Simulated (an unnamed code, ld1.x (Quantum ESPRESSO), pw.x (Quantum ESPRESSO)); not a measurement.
# pw.x on bcc Sc: one setting changed

Potential: norm-conserving RRKJ (Kleinman–Bylander form), ld1.x (Quantum ESPRESSO) 7.5, PBE; core [Ar], reference 3d1 4s0 4p0; waves: 4p (bound, empty): rc 3.50 bohr; 3d (bound): rc 1.45 bohr; 4s (bound, empty): rc 2.30 bohr; local part: the s channel; core correction: a·sin(br)/r model core, default radius (core density twice the valence density).

The reference run (k-mesh 13³, cutoffs 85/340 Ry, Fermi–Dirac 0.01 Ry, mixing_beta 0.4, conv_thr 1e-9, no spin) gives -0.77 GPa at 25.013 Å³/atom, where all-electron LAPW gives 0.01 GPa. This run, with its own iteration cap, changes ecutwfc (ecutrho with it) to 5, a wrong or extreme entry chosen on purpose.

```
&control
  calculation='scf', prefix='x', pseudo_dir='./', outdir='./tmp', tstress=.true., disk_io='none'
/
&system
  ibrav=0, nat=1, ntyp=1, ecutwfc=5, ecutrho=20, nbnd=8,
  occupations='smearing', smearing='fd', degauss=0.01
/
&electrons
  conv_thr=1e-09, mixing_beta=0.4, electron_maxstep=70
/
ATOMIC_SPECIES
Sc 1.0 Sc.UPF
CELL_PARAMETERS angstrom
  -1.84233498 1.84233498 1.84233498
  1.84233498 -1.84233498 1.84233498
  1.84233498 1.84233498 -1.84233498
ATOMIC_POSITIONS crystal
Sc 0.0000 0.0000 0.0000
K_POINTS automatic
13 13 13 0 0 0
```

```bash
pw.x < Sc.scf.in > Sc.scf.out
```

How does the run end?

It converges in 8 iterations; the free energy moves by +6.12 eV/atom and the pressure by +33.53 GPa. The result is not a property of the crystal.

```
Message from routine setup:
     using ibrav=0 with symmetry is DISCOURAGED, use correct ibrav instead
     lattice parameter (alat)  =       6.0301  a.u.
     unit-cell volume          =     168.7961 (a.u.)^3
     number of electrons       =         3.00
     number of Kohn-Sham states=            8
     kinetic-energy cutoff     =       5.0000  Ry
     charge density cutoff     =      20.0000  Ry
     scf convergence threshold =      1.0E-09
     Exchange-correlation= PBE
     number of k points=    84  Fermi-Dirac smearing, width (Ry)=  0.0100
     negative rho (up, down):  2.715E-02 0.000E+00
     iteration #  1     ecut=     5.00 Ry     beta= 0.40
     total energy              =      -4.13344428 Ry
     estimated scf accuracy    <       1.85404658 Ry
     iteration #  2     ecut=     5.00 Ry     beta= 0.40
     total energy              =      -3.74871057 Ry
     estimated scf accuracy    <       0.64067038 Ry
     iteration #  3     ecut=     5.00 Ry     beta= 0.40
     total energy              =      -3.76815478 Ry
     estimated scf accuracy    <       0.00168507 Ry
     iteration #  4     ecut=     5.00 Ry     beta= 0.40
     total energy              =      -3.76798521 Ry
     estimated scf accuracy    <       0.00083273 Ry
     iteration #  5     ecut=     5.00 Ry     beta= 0.40
     total energy              =      -3.76800946 Ry
     estimated scf accuracy    <       0.00000218 Ry
     iteration #  6     ecut=     5.00 Ry     beta= 0.40
     total energy              =      -3.76800976 Ry
     estimated scf accuracy    <       0.00000007 Ry
     iteration #  7     ecut=     5.00 Ry     beta= 0.40
     total energy              =      -3.76800976 Ry
     estimated scf accuracy    <          1.2E-09 Ry
     iteration #  8     ecut=     5.00 Ry     beta= 0.40
     the Fermi energy is     8.6464 ev
!    total energy              =      -3.76800976 Ry
     estimated scf accuracy    <          6.1E-10 Ry
     smearing contrib. (-TS)   =      -0.00252757 Ry
     The total energy is F=E-TS. E is the sum of the following terms:
     one-electron contribution =       3.09067342 Ry
     hartree contribution      =       0.04213146 Ry
     xc contribution           =      -2.19442078 Ry
     ewald contribution        =      -4.70386630 Ry
     convergence has been achieved in   8 iterations
          total   stress  (Ry/bohr**3)                   (kbar)     P=      327.56
     Message from routine punch:
     Nothing written, as per user request (disk_io='none')
```

The run took about 1.1 s on one core of a shared host (Intel(R) Xeon(R) Platinum 8488C, 192 threads, 1488 GiB, load 123).
